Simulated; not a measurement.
**Two states of GdNi₂Ag**

```yaml
crystal:
  lattice:
    - [2.16188, 3.66690, -0.03360]
    - [-2.14851, 3.65918, 0.05171]
    - [-0.17066, 0.02091, 8.43014]
  atoms:
    - { symbol: Ni, position: [0.38098, 0.23551, 0.57005] }
    - { symbol: Ni, position: [0.65684, 0.68635, 0.08474] }
    - { symbol: Ni, position: [0.33936, 0.34015, 0.91410] }
    - { symbol: Ni, position: [0.68227, 0.69890, 0.44274] }
    - { symbol: Gd, position: [0.36474, 0.36179, 0.22951] }
    - { symbol: Gd, position: [0.64676, 0.69311, 0.76836] }
    - { symbol: Ag, position: [0.99517, 0.97570, 0.00759] }
    - { symbol: Ag, position: [0.97378, 0.04128, 0.52401] }
```

Single point with r2SCAN, with U_eff = 2.45 eV on Gd f, U_eff = 6.5 eV on Ni d (all-electron-ortho-atomic projectors). Cutoff 500 eV, PAW datasets, 5×5×2 (shifted by 0.5, 0, 0 steps) k mesh, fermi-dirac filling (width 0.0551 eV).

State A: Ni1 up, Ni2 up, Ni3 up, Ni4 up, Gd5 up, Gd6 up (collinear spin). State B: Ni1 up, Ni2 down, Ni3 up, Ni4 down, Gd5 up, Gd6 down (collinear spin).

**Question.** Compare the two self-consistent states.

**Answer.** State B is lower by 13.7 meV an atom at zero smearing.

```tsv
state	free energy (meV/atom)	largest moment in a small sphere (μB)	net moment (μB/cell)	gap on mesh (eV)	pressure (GPa)	largest force (eV/Å)
A	13.9	7.02	18.65	metal	23.4	4.08
B	0.0	7.07	0.05	metal	23.1	4.09
```

Origin: a cell with some sites substituted, so it need not be a known compound. Caveats: the k mesh is coarse if the cell is a metal; atoms or cell far from equilibrium.

Of two timed runs behind this (inputs of 8 atoms), the shorter needed 3.4 min of wall time and the longer 3.8 min, on one thread (processor not recorded). The program was a development build.
